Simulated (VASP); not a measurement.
A run of VASP 6.6.1 is set up as follows.

The input INCAR:

```
PREC = Accurate
ENCUT = 600
EDIFF = 1E-6
ISMEAR = 0
SIGMA = 0.03
LREAL = False
LASPH = True
NELM = 80
ALGO = Normal
ISIF = 3
LWAVE = False
LCHARG = False
GGA = PS
IBRION = 2
NSW = 90
EDIFFG = -0.01
KPAR = 2
```

File KPOINTS:

```
Automatic mesh
0
Gamma
  8 8 8
```

Contents of POSCAR:

```
SrNbO3
1.0
    4.0696897600      0.0000000000      0.0000000000
    0.0000000000      4.0696897600      0.0000000000
    0.0000000000      0.0000000000      4.0696897600
Sr Nb O
1 1 3
Direct
    0.5000000000      0.5000000000      0.5000000000
    0.0000000000      0.0000000000      0.0000000000
    0.5000000000      0.0000000000      0.0000000000
    0.0000000000      0.5000000000      0.0000000000
    0.0000000000      0.0000000000      0.5000000000
```

Potentials or basis: VASP PAW PBE potentials, release 64 (Sr_sv, Nb_sv, O).

The run is started by

```sh
$ cat potpaw_PBE.64/Sr_sv/POTCAR potpaw_PBE.64/Nb_sv/POTCAR potpaw_PBE.64/O/POTCAR > POTCAR
$ mpirun -np 2 vasp_std > vasp.out
```

(1) What does it give for the relaxed cell?

(2) Predict the space group after relaxing (to 0.05 Å).

## Answers

(1) a = 4.017 Å, b = 4.017 Å, c = 4.017 Å, α = 90.00°, β = 90.00°, γ = 90.00°.

(2) Pm-3m (No. 221).

Caveat: an odd number of electrons without spin polarisation forces a metal; a magnetic or distorted state may lie lower.

The PBEsol cell relaxation behind this (5 atoms in its input) needed 69 s (wall time) on 2 MPI ranks of AMD EPYC 9R45 (Zen 5). The host was shared with other jobs.
